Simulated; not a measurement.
Theory: DFT PBE, scalar-relativistic, plane waves, PAW. Settings: cutoff 420 eV, Γ-centred meshes spaced at most about 0.3 Å⁻¹, and about 0.25 Å⁻¹ or finer for metals (2π included), Gaussian smearing. Spin is collinear in cells that carry moments; the others ran without spin or lost their moments.

Each guess is relaxed in cell and atoms at zero pressure, on a coarse mesh first where it starts far from rest and then on a converged one. The steps can't lower the symmetry of the start, but it can rise. Energies are static (0 K, no zero-point motion).

Two unrelaxed guesses for B₄MoRu:

Guess 1.

```yaml
crystal:
  lattice:
    - [0.00000, 3.22354, 3.22354]
    - [3.22354, 0.00000, 3.22354]
    - [3.22354, 3.22354, 0.00000]
  atoms:
    - { symbol: B, position: [0.87481, 0.37506, 0.37506] }
    - { symbol: B, position: [0.37506, 0.37506, 0.37506] }
    - { symbol: B, position: [0.37506, 0.87481, 0.37506] }
    - { symbol: B, position: [0.37506, 0.37506, 0.87481] }
    - { symbol: Mo, position: [0.75000, 0.75000, 0.75000] }
    - { symbol: Ru, position: [0.00000, 0.00000, 0.00000] }
```

Guess 2.

```yaml
crystal:
  lattice:
    - [4.16609, 0.00000, 0.00000]
    - [0.00000, 4.16609, 0.00000]
    - [0.00000, 0.00000, 4.16609]
  atoms:
    - { symbol: B, position: [0.71404, 0.71404, 0.71404] }
    - { symbol: B, position: [0.28596, 0.28596, 0.71404] }
    - { symbol: B, position: [0.28596, 0.71404, 0.28596] }
    - { symbol: B, position: [0.71404, 0.28596, 0.28596] }
    - { symbol: Mo, position: [0.00000, 0.00000, 0.00000] }
    - { symbol: Ru, position: [0.50000, 0.50000, 0.50000] }
```

**Question.** Which guess leads to the lower structure, and by how much?

**Answer.** Guess 1 ends lower, by 0.94 eV/atom. Guess 1: F-43m at 11.2 Å³/atom → F-43m at 8.6 Å³/atom; Guess 2: P-43m at 12.1 Å³/atom → P-43m at 16.4 Å³/atom. Counting B atoms around Mo and Ru (those within 1.25 times the shortest such distance or 1.15 times the sum of covalent radii, 1.27 where that leaves under three), the end of guess 1 has Mo 12, Ru 12 and the end of guess 2 has Mo 4, Ru 4. The end of guess 1 holds B–B units of three or more atoms (shortest 1.97 Å); in the end of guess 2 the shortest B–B distance is 3.16 Å. End of guess 1. Conventional cell: a = 5.920 Å. B has 3 B at 1.97 Å, 3 B at 2.22 Å, 3 Ru at 2.44 Å and 3 Mo at 2.47 Å; Mo has 12 B at 2.47 Å and 4 Ru at 2.56 Å; Ru has 12 B at 2.44 Å and 4 Mo at 2.56 Å. End of guess 2. Conventional cell: a = 4.619 Å. B has 1 Ru at 1.93 Å and 1 Mo at 2.07 Å; around Ru lie 4 B at 1.93 Å; around Mo lie 4 B at 2.07 Å.

Ends held by symmetry can be saddle points. Neither end is the lowest form computed: that has space group P6/mmm (No. 191) and lies 0.63 eV/atom below the better end. Even the lowest of the cells shown lies +0.54 eV/atom against the elements. Another magnetic order may lie lower. Some types were kept out of the candidates beforehand, so the set may lack a known form.
